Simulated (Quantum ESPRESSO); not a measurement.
TePt:

```
CELL_PARAMETERS angstrom
0.00000 3.24504 3.24504
3.24504 0.00000 3.24504
3.24504 3.24504 0.00000
ATOMIC_POSITIONS crystal
Pt 0.00000 0.00000 0.00000
Te 0.25000 0.25000 0.25000
```

Measurements of this composition are mostly on another form, of space group No. 166.

Base run:

```yaml
Program: Quantum ESPRESSO 7.5
Functional: PBE
Potentials_or_basis: SSSP 1.3 efficiency PBE
Cutoff: 748 eV
Density_cutoff: 5987 eV
k_mesh: 7 × 7 × 7
Occupations: fermi-dirac, width 0.05 eV
Spin: no spin polarisation
```

Its results: band gap on the k mesh none (metal or under the smearing width); pressure -10.1 GPa.

**Question.** The run is repeated on the same cell with these changes: potentials or basis from SSSP 1.3 efficiency PBE to PseudoDojo 0.4 SR PBE stringent; cutoff from 748 eV to 1225 eV; density cutoff from 5987 eV to 4898 eV; k mesh from 7 × 7 × 7 to 2 × 2 × 2; valence electrons from 22 to 42. What comes out?

**Answer.** Band gap on the k mesh none (metal or under the smearing width); pressure -12.1 GPa.

Caveats: some runs use coarse meshes.

Of two timed runs behind this (PBE single point; inputs of 2 atoms), the shorter took 12 s of wall time and the longer 43 s, on one thread of Arm Neoverse V1 or Arm Neoverse V2. The hosts were shared, so the times are rough.
